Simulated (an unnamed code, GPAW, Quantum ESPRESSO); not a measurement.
**Photoemission of a SiC sheet with a substitutional Pt in every 6 sites**

Wanted: the XPS lines and the band structure of a SiC sheet with a substitutional Pt in every 6 sites. Spin–orbit coupling is left out of the bands throughout.

Method: DFT, PBE, plane-wave PAW, default files, scalar-relativistic, in the first sound run; inputs show where later runs differ, in the unnamed code, Quantum ESPRESSO 7.5 and GPAW 26.7.0.

### Step 1. The structure

The cell holds 2 atoms: 1 Si and 1 C. Cell: a = 3.095 Å, b = 3.095 Å, c = 16.000 Å, α = 90.0°, β = 90.0°, γ = 120.0°. It derives from SiC. Vacuum lies along c.

### Step 2. The plain sheet

The plain sheet, as typed and not relaxed, is the reference.

Input file input.yaml:

```yaml
crystal:
  lattice:
    - [3.095, 0.0, 0.0]
    - [-1.5475, 2.6803486247, 0.0]
    - [0.0, 0.0, 16.0]
  atoms:
    - { symbol: Si, position: [0.3333333333, 0.6666666667, 0.5] }
    - { symbol: C, position: [0.6666666667, 0.3333333333, 0.5] }
kpoints:
  mp_grid: { grid: [24, 24, 1] }
  band_path:
    path:
      - [0.3333333333333, 0.3333333333333, 0.0]
      - [0.0, 0.0, 0.0]
      - [0.5, 0.0, 0.0]
      - [0.3333333333333, 0.3333333333333, 0.0]
    npoints: 20
scf:
  occupations: { method: fermi_dirac, width: 0.03 }
  n_extra_bands: 8
hamiltonian:
  xc: pbe
  pseudopotentials: { kind: paw }
output:
  forces: true
  write_potential: true
  volumetric_format: []
  efg: { contact_densities: true }
  dos:
    projected: true
    de: 0.05
    e_range: [-30, 12]
    method: { smearing: { sigma: 0.1, scheme: gaussian } }
  fatbands: true
```

Run with:

```sh
dft run input.yaml --threads 8 --pin off --max-ram 22528MiB --backend cpu --events-out ev --progress --plain --runs-dir out
```

Numbers of over 12 decimals in the logs are rounded to 6 here.

Output:

```text
scf.n_extra_bands = 8 over 4 filled bands (N_el = 8.0): the run solves 12 bands
Engine: dft, aarch64-unknown-linux-gnu
Pseudopotentials: kind: paw
Pseudopotential: Si, paw, valence charge 4, recommended cutoff 420 eV (normal), Si.paw
Pseudopotential: C, paw, valence charge 4, recommended cutoff 420 eV (normal), C.paw
Functional definition: PBE
  parameter kappa = 0.804
  parameter beta = 0.066725
  exchange = pbe_x(kappa = kappa, mu = beta*pi^2/3)
  correlation = pbe_c(beta = beta)
Crystal: 2 atoms, lattice volume = 132.731 Å³
Basis set: ecut = 420 eV, 2573 PW (Γ), exchange–correlation on 48×48×216 points (8 copies of the dense FFT grid, shifted against one another)
Bands: 12, of which v1, the nominal top of the filled ones, is band 4 counted from 1 (3 counted from 0)
Symmetry: 12 space group operations
Space group: P-6m2 (ITA 187), of the structure as read, at distance tolerance 5.1e-5 Å
k-points: 61 of 576 (time reversal used)
Non-local potential: Si, projectors of the file, l = 0: 2, l = 1: 2, l = 2: 2
Non-local potential: C, projectors of the file, l = 0: 2, l = 1: 2, l = 2: 1
PAW form: soft (Blöchl's): semilocal exchange-correlation on the pseudo side does not see the compensation charge
PAW one-centre angular grid: Si, 110 points (default); XC on 64 Gauss nodes
PAW one-centre angular grid: C, 110 points (default); XC on 64 Gauss nodes
Initial density: superposition of atomic densities (neutral atoms: chi_scale 0, normalization atom), corrected by the library's trained network
Initial wavefunctions: pseudopotential atomic-orbital guess
Functional: x = pbe(κ = 0.804, μ = 0.219515), c = pbe(β = 0.066725)
SCF iter   1: F=—  HF=-886.151442 eV  |F-HF|=—  |Δ(HF+E_count)|=         —  Δρ=1.35e-3  dr2=2.53e-3  ethr=1.77e-3  ⟨swp⟩=7.2  Hψ=6062  notcnv=0  defer=5
preconditioner: auto → none  [insulator: Δε(μ)=2.543 eV  Ē_g=13.105 eV  σ=0.030 eV  W_gap=1.00  n_scr=8 (ndim 8)  ℏωp=9.1 eV  f_vac=0.705  D(μ)=0.00/eV (n_scr^D=0)  ε∞_Penn≈1.5]
SCF iter   2: F=—  HF=-886.152645 eV  |F-HF|=—  |Δ(HF+E_count)|=   1.20e-3  Δρ=6.44e-4  dr2=6.24e-4  ethr=3.16e-5  ⟨swp⟩=2.9  Hψ=1762  notcnv=0  defer=156
SCF iter   3: F=—  HF=-886.153070 eV  |F-HF|=—  |Δ(HF+E_count)|=   4.26e-4  Δρ=4.30e-4  dr2=2.58e-4  ethr=7.80e-6  ⟨swp⟩=2.2  Hψ=1142  notcnv=0  defer=156
SCF iter   4: F=—  HF=-886.153084 eV  |F-HF|=—  |Δ(HF+E_count)|=   1.35e-5  Δρ=9.80e-5  dr2=9.90e-6  ethr=3.23e-6  ⟨swp⟩=2.8  Hψ=1061  notcnv=0  defer=156
SCF iter   5: F=—  HF=-886.153139 eV  |F-HF|=—  |Δ(HF+E_count)|=   5.46e-5  Δρ=2.35e-5  dr2=7.59e-7  ethr=1.24e-7  ⟨swp⟩=2.1  Hψ=1146  notcnv=0  defer=158
SCF iter   6: F=-886.153139 eV  HF=-886.153139 eV  |F-HF|=4.59e-9  |Δ(HF+E_count)|=   8.42e-7  Δρ=4.05e-6  dr2=2.66e-8  ethr=1.25e-9  ⟨swp⟩=16.7  Hψ=6242  notcnv=0
SCF 1 converged in 6 iterations: F = -886.153139 eV  dr2 = 2.66e-8
  greatest PAW one-centre occupation: 0.652 electrons in one spin orbital (limit 2), on the C atom at site 1 (counted from 0), in its partial waves of l = 0
NSCF: frozen V_eff on 61 k-points
SCF converged after 6 iterations
Free energy (F): -886.153139 eV
Harris-Foulkes:  -886.153139 eV  (|F-HF|=4.59e-9)
Internal energy: -886.153139 eV  (E = F + TS)
E sigma→0 (E₀):  -886.153139 eV
Fermi energy:    -1.498223 eV
--- Per-component energies (eV) ---
  E_band       = -66.887063
  E_kinetic    = 131.496212
  E_local      = -1578.680412  (includes V_loc(G=0)·N_el)
  E_nonlocal   = 52.704090
  E_hartree    = 721.575340
  E_xc         = -103.430747
  E_vxc        = -106.425080  (∫ρ·V_xc dr)
  E_paw        = -612.038760  (= ΣΔE_a)
  E_vpaw       = -9.130003  (= ΣTr[D̂ρ^β])
  E_aug_tail   = 0.000014  (compensation charges beyond the density's cutoff)
  E_ewald      = 502.221123
  E_smearing   = -0.000000  (= −TS)
  E_closure    = 0.000000  (closes the sum)
  Σ components = -886.153139   (vs F -886.153139, Δ=0.00e0)
--- Forces (eV/Å), atoms counted from 1 ---
  atom   1  Si    -0.00000000    -0.00000000     0.00000000
  atom   2  C      0.00000000     0.00000000     0.00000000
  max |Σ_I F_I| component: 7.40e-17 eV/Å
--- PAW observables at the nuclei: V_zz in 10²¹ V/m², potentials from the cell's mean, atoms counted from 1 ---
  atom   1  Si V_zz =   +10.758569   η = 0.0000   by run symmetry: allowed
            electrostatic potential = -1348.807422 V   contact ρ = 12808.752899 e/Å³
  atom   2  C  V_zz =    +0.620353   η = 0.0000   by run symmetry: allowed
            electrostatic potential = -405.171404 V   contact ρ = 867.256602 e/Å³
--- Band table (eV; the first three rows and the last of 61) ---
  k-point 0: bands = [-16.4439, -6.5171, -4.0835, -4.0835, 0.3116, 2.0223, 2.3614, 3.5537, ... 4 higher]
  k-point 1: bands = [-16.4153, -6.4871, -4.2159, -4.1188, 0.3624, 2.0546, 2.4021, 3.6040, ... 4 higher]
  k-point 2: bands = [-16.3297, -6.3974, -4.5850, -4.2193, 0.5013, 2.1501, 2.5186, 3.7132, ... 4 higher]
  k-point 60: bands = [-12.8999, -10.0192, -8.4088, -2.7524, -0.1887, 4.1635, 4.4790, 6.0594, ... 4 higher]
```

The job ended after 2.6 s (8 threads of Arm Neoverse V2, shared host; peak memory 0.56 GiB; 18 s of CPU time).

The column dr2 measures how far the density is from self-consistency, as an energy; F and HF (Harris–Foulkes) agree once it is small.

This step gave:

```
free energy                                                         : -886.1531 eV
Fermi energy                                                        : -1.498 eV
symmetry operations                                                 : 12
gap on the k-mesh                                                   : 2.547 eV
zero of energy                                                      : valence-band maximum
share of occupied states in no projected shell                      : 0.012 of the occupied states in the window
gap on the path                                                     : 2.547 eV
least direct gap on the path                                        : 2.564 eV
valence top on path                                                 : 0 eV
ionisation potential, upper face                                    : 5.030 eV
upper vacuum level less the lowest empty level (Kohn–Sham affinity) : 2.482 eV
ionisation potential, lower face                                    : 5.030 eV
```

The electronic bands at the labelled points (eV, zero at the valence-band maximum; v1 is the highest filled band, c1 the lowest empty one):

```
  point      v4     v3     v2     v1    c1    c2    c3
      K  -10.15  -7.27  -5.66   0.00  2.56  6.92  7.23
halfway  -12.37  -4.86  -3.05  -2.38  4.76  5.24  6.46
      Γ  -13.69  -3.77  -1.33  -1.33  3.06  4.78  5.11
halfway  -12.69  -4.51  -2.71  -2.20  4.14  5.45  5.67
      M  -10.74  -7.88  -2.86  -0.70  2.55  3.85  8.01
halfway  -10.51  -7.62  -4.27  -0.43  2.63  5.60  8.18
      K  -10.15  -7.27  -5.66   0.00  2.56  6.92  7.23
```

Of the projections kept (Si1, C2, not projected), the largest for each band there; the rest of the weight can lie on other orbitals:

```
point        v4       v3       v2       v1                  c1                  c2                  c3
    K   C2 0.60  C2 0.52  C2 0.57  C2 0.96            Si1 1.00  not projected 1.00            Si1 0.36
    Γ  Si1 0.49  C2 0.49  C2 0.85  C2 0.85  not projected 0.62  not projected 0.81  not projected 0.90
    M   C2 0.58  C2 0.55  C2 0.68  C2 0.80            Si1 0.79            Si1 0.53  not projected 0.76
    K   C2 0.60  C2 0.52  C2 0.57  C2 0.96            Si1 1.00  not projected 1.00            Si1 0.36
```

The electronic bands as a text plot (rows in eV, shown from -8.0 to 5.1 only):

```
    4.8 |          ++      +++++++++++      +           ++
    4.3 |        ++  +++                 ++++++++      +
    3.7 |       +       +++           +++       +++++++
    3.2 |    +++           +++++++++++           ++
    2.7 |++++                                      ++++++++++++++
    2.1 |
    1.6 |
    1.0 |
    0.5 |
   -0.1 |***                                                *****
   -0.6 |   ****                                   *********
   -1.2 |       *             ******             **
   -1.7 |        **      ******   *******      **
   -2.3 |          **  **  **       **   ******
   -2.8 |           *******           *  **    ********
   -3.4 |          *    *****       *****              **
   -3.9 |        **    *     *******     *               **
   -4.4 |     ***    **                   *                **
   -5.0 |   **      *                      *                 *
   -5.5 |***      **                        *                 ***
   -6.1 |        *                           ***
   -6.6 |     ***                               *
   -7.2 |*****                                   **          ****
   -7.7 |                                          **********
         K                      Γ                    M          K
```

The DOS has structure finer than the step of the table below, so its rows give means over 1 eV, whole bins alone (the curve runs from -15.4 to 7.93 eV). Peaks (eV: height): total 5.0: 1.77, 5.5: 2.09, 7.0: 3.05, 7.5: 2.41; C 2p -2.7: 1.04, -2.3: 0.801, -1.6: 0.766, -0.6: 0.806; Si 3p -3.0: 0.540, 2.6: 1.21, 5.4: 0.470, 7.2: 0.462; C 2s -12.0: 0.276, -11.7: 0.298, -11.3: 0.363, -10.7: 0.595; Si 3s -7.3: 0.391, 4.1: 0.332, 5.0: 0.266, 6.2: 0.277.

The DOS by E, zero at the valence-band maximum; means over each step; values in states/eV/cell:

```
E (eV)   total     C 2p    Si 3p     C 2s    Si 3s
   -14  0.0851   9.0e-4  0.00312   0.0406   0.0392
   -13   0.457   0.0197   0.0656    0.204    0.162
   -12   0.512   0.0340    0.122    0.228    0.121
   -11   0.761   0.0330    0.229    0.393   0.0993
   -10   0.185  0.00273   0.0667    0.106  0.00772
    -9       0        0        0        0        0
    -8   0.253    0.135   0.0330  0.00585   0.0770
    -7   0.673    0.345   0.0780   0.0428    0.202
    -6   0.377    0.197   0.0647   0.0433   0.0682
    -5   0.515    0.291    0.134   0.0361   0.0495
    -4   0.712    0.420    0.212   0.0296   0.0420
    -3    1.36    0.849    0.445   0.0193   0.0276
    -2    1.07    0.736    0.309  0.00577  0.00710
    -1   0.798    0.596    0.183   1.6e-4   1.4e-4
     0   0.242    0.211   0.0233        0        0
     1       0        0        0        0        0
     2  0.0305  0.00287   0.0259        0        0
     3   0.899    0.121    0.612   0.0173   0.0239
     4    1.24    0.160    0.361    0.156    0.205
     5    1.36    0.214    0.332   0.0806    0.135
     6    1.45    0.154    0.253   0.0755    0.196
     7    2.51    0.217    0.393   0.0646    0.114
```

From the valence-band maximum. Table of planar mean, electrostatic potential by z:

```
z (Å)  planar mean, electrostatic potential (eV)
  0.0                                       5.03
  0.5                                       5.03
  1.0                                       5.03
  1.5                                       5.03
  2.0                                       5.03
  2.5                                       5.03
  3.0                                       5.03
  3.5                                       5.03
  4.0                                       5.03
  4.5                                       5.03
  5.0                                       5.02
  5.5                                       4.99
  6.0                                       4.84
  6.5                                       4.20
  7.0                                       1.47
  7.5                                      -9.30
  8.0                                      -20.8
  8.5                                      -9.30
  9.0                                       1.47
  9.5                                       4.20
 10.0                                       4.84
 10.5                                       4.99
 11.0                                       5.02
 11.5                                       5.03
 12.0                                       5.03
 12.5                                       5.03
 13.0                                       5.03
 13.5                                       5.03
 14.0                                       5.03
 14.5                                       5.03
 15.0                                       5.03
 15.5                                       5.03
```

Recipe: projected DOS times atomic cross section and asymmetry factor (unpolarised light, 90° from the beam), occupied states only, Fermi edge at 300 K, a Lorentzian width of 0.1 eV growing by 0 eV per eV of binding energy, and a resolution of 0.45 eV. Each atom is damped by exp[−depth/(λ cos θ)], θ = 30° from the normal, λ from the universal curve. Curves are cut 10 eV under the photon energy, above any shell that the free atom's threshold puts out of reach, or at the lower edge of the window: 11.2 eV at 21.2 eV, 15.4 eV at 40.8 eV, 15.4 eV at 150 eV, 15.4 eV at 1486.7 eV and 15.4 eV at 9251.7 eV. Matrix elements of the solid and inelastic losses aren't modelled, nor non-dipole terms, which matter above 3 keV.

Share of each shell in the spectrum's area (%), by photon energy:

```
shell  21.2 eV  40.8 eV  150 eV  1486.7 eV  9251.7 eV
Si 3s      0.7      4.4    13.3       47.4       71.9
Si 3p      2.0      5.5    22.6       14.2        3.4
 C 2s      3.6     16.0    35.0       35.7       24.4
 C 2p     93.7     74.1    29.1        2.7        0.3
```

Cross sections used, in Mb an electron:

```
shell  21.2 eV  40.8 eV  150 eV  1486.7 eV  9251.7 eV
Si 3s     0.13     0.19   0.041     5.3e-4     4.8e-6
Si 3p     0.15     0.14   0.034     8.8e-5     1.4e-7
 C 2s     0.58     0.56   0.084     3.1e-4     1.3e-6
 C 2p      2.7     0.84   0.024     9.8e-6     6.5e-9
```

(Part 1 of 10 ends here.)

[Logs are printed without paths, hosts, clocks, repeated set-up lines and the standing remarks that a program may print on its own settings, such as how far it seeks lower states.]

[Hosts, paths, dates, database ids (printed as entryN), source tags and the programs' standing remarks are cut or masked in the printed files.]

[Maps of the electrostatic potential energy from the unnamed code leave out the sawtooth potential of an applied field or a dipole correction, so their vacuum need not be flat; work functions include it.]
